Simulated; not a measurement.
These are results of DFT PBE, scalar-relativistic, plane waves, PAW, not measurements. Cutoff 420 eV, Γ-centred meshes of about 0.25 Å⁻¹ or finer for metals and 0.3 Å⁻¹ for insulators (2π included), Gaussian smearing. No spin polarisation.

Relaxed structures of Sn₂Sb₃Te₂, with energies over the first row. Coordination counts Sb or Te atoms around Sn (for each partner element, those within 1.25 times its shortest distance or 1.15 times the sum of covalent radii, where it is the nearest in units of that sum or under 1.3).

```
#  form                    sites  V (Å³/atom)  coordination  ΔE (meV/atom)
1  R-3m  Sn 6c; Sb 3a, 6c; Te 6c         31.3          Sn 6              0
2  R-3m  Sn 6c; Sb 3a, 6c; Te 6c         31.1          Sn 6             22
3  R-3m  Sn 6c; Sb 6c, 3a; Te 6c         30.6          Sn 6             72
```

A further structure, relaxed alike:

```cif
data_structure
_symmetry_space_group_name_H-M 'R-3m:H'
_symmetry_Int_Tables_number 166
_cell_length_a 4.3365
_cell_length_b 4.3365
_cell_length_c 40.1787
_cell_angle_alpha 90.000
_cell_angle_beta 90.000
_cell_angle_gamma 120.000
_cell_volume 654.34
loop_
_atom_site_label
_atom_site_type_symbol
_atom_site_symmetry_multiplicity
_atom_site_Wyckoff_symbol
_atom_site_fract_x
_atom_site_fract_y
_atom_site_fract_z
_atom_site_occupancy
Sn1 Sn 6 c 0.00000 0.00000 0.71160 1
Sb1 Sb 3 a 0.00000 0.00000 0.00000 1
Sb2 Sb 6 c 0.33333 0.66667 0.81360 1
Te1 Te 6 c 0.66667 0.33333 0.75584 1
```

Problem. Place it among the others.

Solution. It is the lowest, 17 meV/atom below row 1, with space group R-3m (No. 166) and 31.2 Å³/atom. Counting Sb or Te atoms around Sn, this cell and row 1 both have Sn 6. This cell holds Sb–Sb nets (shortest 2.96 Å); in row 1 the shortest Sb–Sb distance is 3.07 Å, near bonding range too. Around Sn lie 3 Te at 3.07 Å and 3 Sb at 3.09 Å; Sb on a site of symmetry -3m is surrounded by 6 Sn at 3.09 Å; Sb on a site of symmetry 3m has 3 Sb at 2.96 Å and 3 Te at 3.41 Å; around Te lie 3 Sn at 3.07 Å and 3 Sb at 3.41 Å.

The k mesh leaves some 4 meV/atom of noise in the energy of each metallic cell. No dispersion correction is applied, so the spacing and binding between layers, chains or molecules are poorly described (R-3m at 31.3 Å³/atom), and this can change margins and order among such cells. Spin–orbit coupling, which can matter for Sb and Te, is left out. In R-3m at 31.2 Å³/atom, R-3m at 31.3 Å³/atom, R-3m at 31.1 Å³/atom, R-3m at 30.6 Å³/atom an odd number of electrons in the primitive cell allows no gap without spin; a larger cell or a magnetic state could open one. Cells relaxed within their symmetry can be saddle points. Some candidate types were left out of the draw beforehand, so a known form may be missing.

Cost: 4 of the runs behind this (PBE cell relaxation; inputs of 7 atoms) needed 3.8 to 5.5 min of wall time each, on 1 to 4 threads of AMD EPYC 7R43 (Zen 3) or AMD EPYC 9R45 (Zen 5). Launch command of the longest: `dft run input.yaml --threads 1 --pin off --max-ram 2560MiB --backend cpu --events-out ev --progress --plain --runs-dir out`. The hosts were shared, so the times are rough. The program was a development build.
